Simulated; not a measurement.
# (10,0) C nanotube: bands by functional and under strain, part 2 of 4

Aim: is the (10,0) C nanotube a metal or a semiconductor?

DFT PBE, plane waves, PAW; relaxation of a wire's period (the session's first sound run).

So far. Step 2 (The relaxed wire): The cell's length comes to 4.272 Å with spin left out.

## 3. Bands of the perfect wire

This step: DFT PBE, plane waves, PAW; bands of a perfect wire.

At the relaxed period the bands are computed along the axis; those that cross an energy going forward count the channels that a perfect wire would open there.

input.yaml

```yaml
crystal:
  lattice:
    - [14.629, 0.0, 0.0]
    - [0.0, 14.629, 0.0]
    - [0.0, 0.0, 4.272386393]
  atoms:
    - { symbol: C, position: [0.229515674, 0.5, 0.000245747] }
    - { symbol: C, position: [0.281174908, 0.658985832, 0.000247177] }
    - { symbol: C, position: [0.281174908, 0.341014168, 0.000247177] }
    - { symbol: C, position: [0.416415793, 0.75724534, 0.000248918] }
    - { symbol: C, position: [0.416415793, 0.24275466, 0.000248918] }
    - { symbol: C, position: [0.583584207, 0.75724534, 0.000248918] }
    - { symbol: C, position: [0.583584207, 0.24275466, 0.000248918] }
    - { symbol: C, position: [0.718825092, 0.658985832, 0.000247177] }
    - { symbol: C, position: [0.718825092, 0.341014168, 0.000247177] }
    - { symbol: C, position: [0.770484326, 0.5, 0.000245747] }
    - { symbol: C, position: [0.229515674, 0.5, 0.333087587] }
    - { symbol: C, position: [0.281174908, 0.658985832, 0.333086157] }
    - { symbol: C, position: [0.281174908, 0.341014168, 0.333086157] }
    - { symbol: C, position: [0.416415793, 0.75724534, 0.333084415] }
    - { symbol: C, position: [0.416415793, 0.24275466, 0.333084415] }
    - { symbol: C, position: [0.583584207, 0.75724534, 0.333084415] }
    - { symbol: C, position: [0.583584207, 0.24275466, 0.333084415] }
    - { symbol: C, position: [0.718825092, 0.658985832, 0.333086157] }
    - { symbol: C, position: [0.718825092, 0.341014168, 0.333086157] }
    - { symbol: C, position: [0.770484326, 0.5, 0.333087587] }
    - { symbol: C, position: [0.24275466, 0.583584207, 0.500248918] }
    - { symbol: C, position: [0.24275466, 0.416415793, 0.500248918] }
    - { symbol: C, position: [0.341014168, 0.718825092, 0.500247177] }
    - { symbol: C, position: [0.341014168, 0.281174908, 0.500247177] }
    - { symbol: C, position: [0.5, 0.770484326, 0.500245747] }
    - { symbol: C, position: [0.5, 0.229515674, 0.500245747] }
    - { symbol: C, position: [0.658985832, 0.718825092, 0.500247177] }
    - { symbol: C, position: [0.658985832, 0.281174908, 0.500247177] }
    - { symbol: C, position: [0.75724534, 0.583584207, 0.500248918] }
    - { symbol: C, position: [0.75724534, 0.416415793, 0.500248918] }
    - { symbol: C, position: [0.24275466, 0.583584207, 0.833084415] }
    - { symbol: C, position: [0.24275466, 0.416415793, 0.833084415] }
    - { symbol: C, position: [0.341014168, 0.718825092, 0.833086157] }
    - { symbol: C, position: [0.341014168, 0.281174908, 0.833086157] }
    - { symbol: C, position: [0.5, 0.770484326, 0.833087587] }
    - { symbol: C, position: [0.5, 0.229515674, 0.833087587] }
    - { symbol: C, position: [0.658985832, 0.718825092, 0.833086157] }
    - { symbol: C, position: [0.658985832, 0.281174908, 0.833086157] }
    - { symbol: C, position: [0.75724534, 0.583584207, 0.833084415] }
    - { symbol: C, position: [0.75724534, 0.416415793, 0.833084415] }
kpoints:
  mp_grid: { grid: [1, 1, 19] }
  band_path: { path: ["Γ", Z], npoints: 50 }
scf:
  occupations: { method: fermi_dirac, width: 0.05 }
hamiltonian:
  xc: pbe
output:
  dos: { e_range: [-5, 4] }
  write_potential: true
  write_density: true
  volumetric_format: npy
  elf: true
```

Launch:

```
dft run input.yaml --threads 4 --pin off --max-ram 16384MiB --backend cpu --events-out ev --progress --plain --runs-dir out
```

Numbers of over 12 decimals in the logs are rounded to 6 here.

The program printed:

```text
[...]
Crystal: 40 atoms, lattice volume = 914.323 Å³
Basis set: ecut = 420 eV, 17891 PW (Γ)
Bands: 120, of which v1, the nominal top of the filled ones, is band 80 counted from 1 (79 counted from 0)
Symmetry: 16 space group operations
[...]
k-points: 10 of 19
[...]
SCF iter   1: F=—  HF=-10032.617090 eV  |F-HF|=—  |Δ(HF+E_count)|=         —  Δρ=2.50e-3  dr2=7.21e-2  ethr=1.77e-3  ⟨swp⟩=12.9  Hψ=8198  notcnv=0  defer=170
[...]
SCF iter   7: F=-10032.636646 eV  HF=-10032.636646 eV  |F-HF|=8.70e-8  |Δ(HF+E_count)|=   8.71e-8  Δρ=2.08e-6  dr2=2.50e-8  ethr=6.25e-11  ⟨swp⟩=25.4  Hψ=8278  notcnv=0
SCF 1 converged in 7 iterations: F = -10032.636646 eV  dr2 = 2.50e-8
[...]
NSCF: frozen V_eff on 51 k-points
WARN: The output density's exchange-correlation potential varies sharply where the density is thin. Do not read a vacuum level from v_tot or v_xc, or from such a field of the output density. On a cell that repeats whose density bears no net charge and no dipole along the vacuum's axis use v_es (v_loc + v_h of the components); under efield.dipole_correction with no amplitude use v_es + v_field, which holds any externa [...]
SCF converged after 7 iterations
Free energy (F): -10032.636646 eV
[...]
Internal energy: -10032.636554 eV  (E = F + TS)
E sigma→0 (E₀):  -10032.636600 eV
Entropy (-TS):   -0.000092 eV (-0.002 meV/atom)
Fermi energy:    0.097147 eV
[...]
--- Band table (eV; the first three rows and the last of 10) ---
  k-point 0: bands = [... 76 lower, -0.7897, -0.7851, -0.2841, -0.2841, 0.4788, 0.4788, 0.7158, 0.9006, ... 36 higher]
  k-point 1: bands = [... 76 lower, -0.8256, -0.8212, -0.5089, -0.5089, 0.7005, 0.7005, 0.8417, 1.0286, ... 36 higher]
  k-point 2: bands = [... 76 lower, -0.9295, -0.9258, -0.9178, -0.9178, 1.1013, 1.1013, 1.1704, 1.2990, ... 36 higher]
  k-point 9: bands = [... 76 lower, -2.6123, -2.6102, -2.0561, -2.0561, 1.9273, 1.9273, 2.6085, 2.6203, ... 36 higher]
```

The job ended after 2.1 min (4 threads of Arm Neoverse V1, shared host; peak memory 4.2 GiB; 8.3 min of CPU time).

The column dr2 measures how far the density is from self-consistency, as an energy; F and HF (Harris–Foulkes) agree once it is small.

This step gave:

```
band gap : 0.7629 eV
```

Electronic bands along the path, in eV, zero at the Fermi level; v1 is the highest filled band, c1 the lowest empty one:

```
  point     v4     v3     v2     v1    c1    c2    c3    c4
      Γ  -0.89  -0.88  -0.38  -0.38  0.38  0.38  0.62  0.80
halfway  -2.22  -2.22  -1.58  -1.57  1.54  1.55  2.19  2.19
      Z  -2.83  -2.83  -2.15  -2.15  1.82  1.82  2.65  2.65
```

Electrostatic potential energy in the ca plane at fractional y = 0.230, with atoms of C within 0.2 Å of it. With pseudopotentials it is smooth inside the atoms' cores, unlike the true potential.

Ten even steps from '0' (-56 eV) to '9' (4 eV), each cell a mean:
```
99999999999999
99999999999999
99999999999999
99999999999999
99999999999999
99999999999999
99999999999999
99999988899889
78887788898887
02640048999851
24752247888753
78988400163003
78887521475224
02640037898851
24752258999863
89999888898888
99999998999899
99999999999999
99999999999999
99999999999999
99999999999999
99999999999999
99999999999999
99999999999999
```
Columns run along c (4.3 Å; values clipped at the 3rd and 97th percentile), rows up along a (14.6 Å). Atoms in or near the plane, at fractional coordinates: C at (0.00, 0.42), C at (0.00, 0.58), C at (0.33, 0.42), C at (0.33, 0.58), C at (0.50, 0.50), C at (0.83, 0.50).

Valence density in the ca plane at fractional y = 0.230, with atoms of C within 0.2 Å of it. It is the smooth field of the valence electrons, not physical close to the nuclei.

Values in e/Å³, 24 rows by 14 columns, each cell a mean:
```
0.0 0.0 0.0 0.0 0.0 0.0 0.0 0.0 0.0 0.0 0.0 0.0 0.0 0.0
0.0 0.0 0.0 0.0 0.0 0.0 0.0 0.0 0.0 0.0 0.0 0.0 0.0 0.0
0.0 0.0 0.0 0.0 0.0 0.0 0.0 0.0 0.0 0.0 0.0 0.0 0.0 0.0
0.0 0.0 0.0 0.0 0.0 0.0 0.0 0.0 0.0 0.0 0.0 0.0 0.0 0.0
0.0 0.0 0.0 0.0 0.0 0.0 0.0 0.0 0.0 0.0 0.0 0.0 0.0 0.0
0.0 0.0 0.0 0.0 0.0 0.0 0.0 0.0 0.0 0.0 0.0 0.0 0.0 0.0
0.1 0.0 0.0 0.0 0.1 0.1 0.1 0.1 0.1 0.1 0.1 0.1 0.1 0.1
0.2 0.1 0.1 0.1 0.2 0.3 0.4 0.4 0.4 0.4 0.4 0.4 0.4 0.3
0.7 0.5 0.4 0.4 0.6 0.9 0.9 0.7 0.5 0.4 0.4 0.6 0.8 0.9
1.6 1.6 1.5 1.5 1.6 1.6 1.3 0.6 0.3 0.2 0.2 0.5 1.1 1.6
1.6 1.2 1.1 1.2 1.5 1.8 1.7 1.0 0.6 0.4 0.5 0.9 1.5 1.9
0.8 0.4 0.2 0.3 0.6 1.4 1.9 1.8 1.8 1.6 1.7 1.8 1.9 1.6
1.0 0.6 0.4 0.5 0.8 1.5 1.9 1.7 1.4 1.2 1.3 1.6 1.9 1.7
1.7 1.6 1.5 1.5 1.7 1.8 1.5 0.8 0.4 0.2 0.3 0.6 1.3 1.8
1.4 1.2 1.1 1.2 1.3 1.4 1.2 0.6 0.3 0.2 0.3 0.5 1.0 1.4
0.5 0.3 0.2 0.2 0.4 0.6 0.7 0.6 0.5 0.4 0.5 0.6 0.7 0.7
0.1 0.1 0.0 0.1 0.1 0.2 0.3 0.3 0.3 0.3 0.3 0.3 0.3 0.2
0.0 0.0 0.0 0.0 0.0 0.1 0.1 0.1 0.1 0.1 0.1 0.1 0.1 0.1
0.0 0.0 0.0 0.0 0.0 0.0 0.0 0.0 0.0 0.0 0.0 0.0 0.0 0.0
0.0 0.0 0.0 0.0 0.0 0.0 0.0 0.0 0.0 0.0 0.0 0.0 0.0 0.0
0.0 0.0 0.0 0.0 0.0 0.0 0.0 0.0 0.0 0.0 0.0 0.0 0.0 0.0
0.0 0.0 0.0 0.0 0.0 0.0 0.0 0.0 0.0 0.0 0.0 0.0 0.0 0.0
0.0 0.0 0.0 0.0 0.0 0.0 0.0 0.0 0.0 0.0 0.0 0.0 0.0 0.0
0.0 0.0 0.0 0.0 0.0 0.0 0.0 0.0 0.0 0.0 0.0 0.0 0.0 0.0
```
Columns run along c (4.3 Å), rows up along a (14.6 Å). Atoms in or near the plane, at fractional coordinates: C at (0.00, 0.42), C at (0.00, 0.58), C at (0.33, 0.42), C at (0.33, 0.58), C at (0.50, 0.50), C at (0.83, 0.50).

ELF in the ca plane at fractional y = 0.230, with atoms of C within 0.2 Å of it. It is the smooth field of the valence electrons, not physical close to the nuclei.

Values, 24 rows by 14 columns, each cell a mean:
```
0.00 0.00 0.00 0.00 0.00 0.00 0.00 0.00 0.00 0.00 0.00 0.00 0.00 0.00
0.00 0.00 0.00 0.00 0.00 0.00 0.00 0.00 0.00 0.00 0.00 0.00 0.00 0.00
0.00 0.00 0.00 0.00 0.00 0.00 0.00 0.00 0.00 0.00 0.00 0.00 0.00 0.00
0.01 0.01 0.01 0.01 0.01 0.01 0.01 0.00 0.00 0.00 0.00 0.00 0.01 0.01
0.05 0.04 0.03 0.03 0.05 0.05 0.05 0.02 0.01 0.01 0.01 0.02 0.04 0.05
0.12 0.06 0.03 0.05 0.10 0.17 0.20 0.15 0.10 0.07 0.09 0.14 0.19 0.19
0.23 0.07 0.02 0.04 0.17 0.39 0.50 0.48 0.43 0.40 0.42 0.47 0.50 0.44
0.40 0.14 0.04 0.08 0.31 0.59 0.68 0.66 0.65 0.67 0.66 0.65 0.68 0.64
0.67 0.46 0.38 0.42 0.60 0.82 0.85 0.70 0.50 0.40 0.45 0.64 0.83 0.85
0.29 0.61 0.87 0.74 0.35 0.39 0.63 0.53 0.22 0.06 0.14 0.44 0.65 0.49
0.54 0.57 0.70 0.63 0.51 0.71 0.84 0.69 0.40 0.28 0.34 0.60 0.83 0.78
0.58 0.26 0.11 0.19 0.49 0.68 0.49 0.25 0.57 0.87 0.71 0.29 0.39 0.66
0.67 0.38 0.25 0.32 0.58 0.80 0.73 0.47 0.57 0.74 0.64 0.46 0.65 0.81
0.34 0.59 0.84 0.71 0.36 0.48 0.71 0.60 0.28 0.12 0.20 0.51 0.72 0.58
0.48 0.62 0.78 0.69 0.49 0.59 0.75 0.60 0.29 0.12 0.21 0.51 0.74 0.66
0.61 0.33 0.20 0.27 0.52 0.77 0.81 0.69 0.58 0.55 0.56 0.65 0.79 0.81
0.32 0.10 0.02 0.06 0.25 0.52 0.63 0.63 0.63 0.63 0.63 0.63 0.63 0.58
0.19 0.07 0.02 0.05 0.15 0.32 0.40 0.37 0.30 0.26 0.29 0.35 0.40 0.36
0.09 0.06 0.04 0.05 0.08 0.12 0.13 0.09 0.05 0.03 0.04 0.07 0.12 0.13
0.03 0.03 0.02 0.03 0.03 0.04 0.03 0.01 0.00 0.00 0.00 0.01 0.02 0.03
0.01 0.01 0.01 0.01 0.01 0.01 0.00 0.00 0.00 0.00 0.00 0.00 0.00 0.01
0.00 0.00 0.00 0.00 0.00 0.00 0.00 0.00 0.00 0.00 0.00 0.00 0.00 0.00
0.00 0.00 0.00 0.00 0.00 0.00 0.00 0.00 0.00 0.00 0.00 0.00 0.00 0.00
0.00 0.00 0.00 0.00 0.00 0.00 0.00 0.00 0.00 0.00 0.00 0.00 0.00 0.00
```
Columns run along c (4.3 Å), rows up along a (14.6 Å). Atoms in or near the plane, at fractional coordinates: C at (0.00, 0.42), C at (0.00, 0.58), C at (0.33, 0.42), C at (0.33, 0.58), C at (0.50, 0.50), C at (0.83, 0.50).

The gap is 0.763 eV, with spin left out.

## 4. Another level of theory, k-mesh 1×1×15

This step: DFT LDA, plane waves, PAW; bands of a perfect wire at the PBE geometry.

The atoms stay at the PBE geometry and the functional changes. At fixed atoms LDA and the gradient-corrected functionals usually give like bands; this run checks that. Against the first PBE run of this kind, the mesh along the wire has 15 points against 19.

input.yaml, as its differences from that of step 3:

```diff
@@ -47,3 +47,3 @@
 kpoints:
-  mp_grid: { grid: [1, 1, 19] }
+  mp_grid: { grid: [1, 1, 15] }
   band_path: { path: ["Γ", Z], npoints: 50 }
@@ -52,8 +52,2 @@
 hamiltonian:
-  xc: pbe
-output:
-  dos: { e_range: [-5, 4] }
-  write_potential: true
-  write_density: true
-  volumetric_format: npy
-  elf: true
+  xc: lda
```

The program printed:

```text
[...]
Crystal: 40 atoms, lattice volume = 914.323 Å³
Basis set: ecut = 420 eV, 17891 PW (Γ)
Bands: 120, of which v1, the nominal top of the filled ones, is band 80 counted from 1 (79 counted from 0)
Symmetry: 16 space group operations
[...]
k-points: 8 of 15
[...]
SCF iter   1: F=—  HF=-9713.102096 eV  |F-HF|=—  |Δ(HF+E_count)|=         —  Δρ=3.72e-3  dr2=7.13e-2  ethr=1.77e-3  ⟨swp⟩=12.8  Hψ=6706  notcnv=0  defer=137
[...]
SCF iter   8: F=-9713.119880 eV  HF=-9713.119880 eV  |F-HF|=2.48e-9  |Δ(HF+E_count)|=   3.94e-8  Δρ=7.30e-7  dr2=5.08e-9  ethr=6.25e-11  ⟨swp⟩=22.4  Hψ=6104  notcnv=0
SCF 1 converged in 8 iterations: F = -9713.119880 eV  dr2 = 5.08e-9
[...]
SCF converged after 8 iterations
Free energy (F): -9713.119880 eV
[...]
Internal energy: -9713.119757 eV  (E = F + TS)
E sigma→0 (E₀):  -9713.119818 eV
Entropy (-TS):   -0.000122 eV (-0.003 meV/atom)
Fermi energy:    -0.181688 eV
[...]
--- Band table (eV; the first three rows and the last of 8) ---
  k-point 0: bands = [... 76 lower, -1.0675, -1.0633, -0.5584, -0.5584, 0.1954, 0.1954, 0.4212, 0.6006, ... 36 higher]
  k-point 1: bands = [... 76 lower, -1.1236, -1.1197, -0.8865, -0.8865, 0.5176, 0.5176, 0.6215, 0.8039, ... 36 higher]
  k-point 2: bands = [... 76 lower, -1.4282, -1.4282, -1.2840, -1.2808, 1.0436, 1.0436, 1.0563, 1.0599, ... 36 higher]
  k-point 7: bands = [... 76 lower, -2.8528, -2.8509, -2.3269, -2.3269, 1.6102, 1.6102, 2.2570, 2.2675, ... 36 higher]
```

Wall time 1.9 min (4 threads); peak memory 3.9 GiB.

Numbers from this step:

```yaml
energy_at_zero_smearing: -9713.1198 eV
band_gap: 0.7538 eV
```

The electronic bands at the labelled points (eV, zero at the Fermi level; v1 is the highest filled band, c1 the lowest empty one):

```
  point     v4     v3     v2     v1    c1    c2    c3    c4
      Γ  -0.89  -0.88  -0.38  -0.38  0.38  0.38  0.60  0.78
halfway  -2.22  -2.22  -1.57  -1.57  1.52  1.53  2.17  2.17
      Z  -2.83  -2.83  -2.14  -2.14  1.78  1.78  2.62  2.62
```

The gap is 0.754 eV, against 0.763 eV under PBE at the relaxed period.

## 5. Another level of theory, k-mesh 1×1×15 (run 2)

This step: DFT PBEsol, plane waves, PAW; bands of a perfect wire at the PBE geometry.

The atoms stay at the PBE geometry and the functional changes. At fixed atoms LDA and the gradient-corrected functionals usually give like bands; this run checks that. Against the first PBE run of this kind, the mesh along the wire has 15 points against 19.

input.yaml, as its differences from that of step 4:

```diff
@@ -52,2 +52,2 @@
 hamiltonian:
-  xc: lda
+  xc: pbesol
```

The program printed:

```text
[...]
Crystal: 40 atoms, lattice volume = 914.323 Å³
Basis set: ecut = 420 eV, 17891 PW (Γ)
Bands: 120, of which v1, the nominal top of the filled ones, is band 80 counted from 1 (79 counted from 0)
Symmetry: 16 space group operations
[...]
k-points: 8 of 15
[...]
--- Band table (eV; the first three rows and the last of 8) ---
  k-point 0: bands = [... 76 lower, -0.8554, -0.8511, -0.3509, -0.3509, 0.4139, 0.4139, 0.6284, 0.8163, ... 36 higher]
  k-point 1: bands = [... 76 lower, -0.9125, -0.9085, -0.6790, -0.6790, 0.7367, 0.7367, 0.8282, 1.0194, ... 36 higher]
  k-point 2: bands = [... 76 lower, -1.2220, -1.2220, -1.0750, -1.0717, 1.2660, 1.2660, 1.2773, 1.2809, ... 36 higher]
  k-point 7: bands = [... 76 lower, -2.6504, -2.6484, -2.1243, -2.1243, 1.8465, 1.8465, 2.4957, 2.5065, ... 36 higher]
[key lines of the parts left out:]
SCF converged after 7 iterations
Free energy (F): -9862.450884 eV
Fermi energy:    0.031281 eV
```

Wall time 1.9 min (4 threads); peak memory 3.9 GiB; 7.4 min of CPU time.

The gap is 0.765 eV, against 0.763 eV under PBE at the relaxed period.

## 6. Levels at the same atoms, cutoff 500 eV, k-mesh 1×1×15

This step: DFT r2SCAN, plane waves, PAW; bands of a perfect wire at the PBE geometry.

The atoms stay at the PBE geometry and the functional changes. r2SCAN also reads the kinetic-energy density; it often gives larger moments and wider gaps than PBE, at a higher cost. Against the first PBE run of this kind, the cutoff is 500 eV against 420 and the mesh along the wire has 15 points against 19.

input.yaml, as its differences from that of step 5:

```diff
@@ -52,2 +52,2 @@
 hamiltonian:
-  xc: pbesol
+  xc: r2scan
```

The program printed:

```text
[...]
Crystal: 40 atoms, lattice volume = 914.323 Å³
Basis set: ecut = 500 eV, 23207 PW (Γ), exchange–correlation on 432×432×128 points (64 copies of the dense FFT grid, shifted against one another)
Bands: 120, of which v1, the nominal top of the filled ones, is band 80 counted from 1 (79 counted from 0)
Symmetry: 16 space group operations
[...]
k-points: 8 of 15
[...]
--- Band table (eV; the first three rows and the last of 8) ---
  k-point 0: bands = [... 76 lower, -0.8768, -0.8728, -0.3420, -0.3420, 0.4770, 0.4770, 0.7403, 0.9380, ... 36 higher]
  k-point 1: bands = [... 76 lower, -0.9385, -0.9348, -0.6889, -0.6889, 0.8198, 0.8198, 0.9484, 1.1504, ... 36 higher]
  k-point 2: bands = [... 76 lower, -1.2638, -1.2638, -1.1133, -1.1103, 1.3844, 1.3844, 1.4015, 1.4051, ... 36 higher]
  k-point 7: bands = [... 76 lower, -2.7805, -2.7787, -2.2327, -2.2327, 2.0354, 2.0354, 2.7165, 2.7275, ... 36 higher]
[key lines of the parts left out:]
SCF converged after 8 iterations
Free energy (F): -10060.669309 eV
Fermi energy:    0.067422 eV
```

It took 3 min on 4 threads; peak memory 5.9 GiB; 12 min of CPU time.

Electronic bands along the path, in eV, zero at the Fermi level; v1 is the highest filled band, c1 the lowest empty one:

```
  point     v4     v3     v2     v1    c1    c2    c3    c4
      Γ  -0.94  -0.94  -0.41  -0.41  0.41  0.41  0.67  0.87
halfway  -2.37  -2.37  -1.68  -1.68  1.65  1.66  2.34  2.34
      Z  -3.02  -3.02  -2.30  -2.30  1.96  1.96  2.84  2.84
```

The gap is 0.819 eV, against 0.763 eV under PBE at the relaxed period.

## 7. Side by side

Times are for 4 threads of Arm Neoverse V1, shared host. The series side by side:

```
no.   level  band gap (eV)     time  memory (GiB)
  1     LDA         0.7538  1.9 min           3.9
  2  PBEsol         0.7648  1.9 min           3.9
  3  r2SCAN         0.8190    3 min           5.9
```

(Part 2 of 4 ends here.)

[Logs are printed without paths, hosts, clocks, repeated set-up lines and the standing remarks that a program may print on its own settings, such as how far it seeks lower states.]

[Hosts, paths, dates, database ids (printed as entryN), source tags and the programs' standing remarks are cut or masked in the printed files.]
